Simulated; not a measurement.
**Energy ranking of Mg3NiSe4 structures**

Theory: DFT PBE, scalar-relativistic, plane waves, PAW. Settings: cutoff 420 eV, Γ-centred meshes spaced at most about 0.3 Å⁻¹, and about 0.25 Å⁻¹ or finer for metals (2π included), Gaussian smearing. Spin is collinear in cells that carry moments; the others ran without spin or lost their moments.

Energies over the elements count from the elements' standard structures at the same level, with no fitted energy shifts.

These are static total energies at zero pressure. The comparison covers the computed candidates alone. Kohn–Sham gaps at this level usually fall short of measured ones. No Hubbard U is applied to the 3d shell of Ni. The reference form of Se is held partly by dispersion forces, which this level lacks. Another magnetic order may lie lower.

Invented guesses were relaxed alike, and ends that match in structure, energy and magnetic state were merged. ΔE counts from the first row. Coordination counts Se atoms around Mg and Ni (those within 1.25 times the shortest such distance or 1.15 times the sum of covalent radii; a plus sign parts nearer from farther groups). The ends were matched against large subsets of the Crystallography Open Database and the Materials Project, so a missing match doesn't prove that a structure is unreported.

```tsv
#	reached from	type and space group	atoms	Å³/atom	coordination	ΔE (meV/atom)	gap on mesh (eV)	moments	in databases
1	Mg and Ni ordered on nickel arsenide sites	P-3m1 (No. 164)	8	19.8	Mg 6, Ni 6	0	0.17	parallel, 1.2 μB	no match
2	Mg and Ni ordered on rock salt sites	P4/mmm (No. 123)	8	19.5	Mg 6, Ni 2+4	17	0.00	none	no match
3	Mg and Ni ordered on rock salt sites	Cmmm (No. 65)	8	19.8	Mg 6, Ni 6	30	0.00	parallel, 1.2 μB	no match
```

The lowest: Space group P-3m1 (No. 164), trigonal, a = 3.842 Å, c = 12.408 Å. Mg on a site of symmetry 3m has 6 Se at 2.75 Å, 1 Ni at 2.96 Å and 1 Mg at 3.24 Å; Mg on a site of symmetry -3m is surrounded by 6 Se at 2.75 Å and 2 Mg at 3.24 Å; Ni is surrounded by 6 Se at 2.59 Å and 2 Mg at 2.96 Å; Se on its first site is surrounded by 6 Mg at 2.75 Å; around Se on its second site lie 3 Ni at 2.59 Å and 3 Mg at 2.75 Å. Its energy over the elements is −0.907 eV/atom. It lies below the elements, which doesn't yet make it stable against other compounds or structures. An observed structure of this formula, if there is one, may be missing.

```
Mg Ni Se
1.0
     3.84151    0.00000    0.00000
    -1.92076    3.32685    0.00000
     0.00000    0.00000   12.40836
Mg Ni Se
3 1 4
Direct
  0.00000 0.00000 0.73893
  0.00000 0.00000 0.26107
  0.00000 0.00000 0.00000
  0.00000 0.00000 0.50000
  0.33333 0.66667 0.86942
  0.66667 0.33333 0.13058
  0.33333 0.66667 0.39248
  0.66667 0.33333 0.60752
```

The second: Space group P4/mmm (No. 123), tetragonal, a = 3.828 Å, c = 10.668 Å. Around Mg on a site of symmetry 4/mmm lie 6 Se at 2.71–2.85 Å; around Mg on a site of symmetry 4mm lie 6 Se at 2.59–2.74 Å; Ni is surrounded by 2 Se at 2.48 Å and 4 Se at 2.71 Å; Se on a site of symmetry 4mm has 1 Ni at 2.48 Å and 5 Mg at 2.71–2.85 Å; 2 more sites not described. Counting Se atoms around Mg and Ni, the first has Mg 6, Ni 6 and the second has Mg 6, Ni 2+4. Cells relaxed within their symmetry can be saddle points. Some candidate types were left out of the draw beforehand, so a known form may be missing.
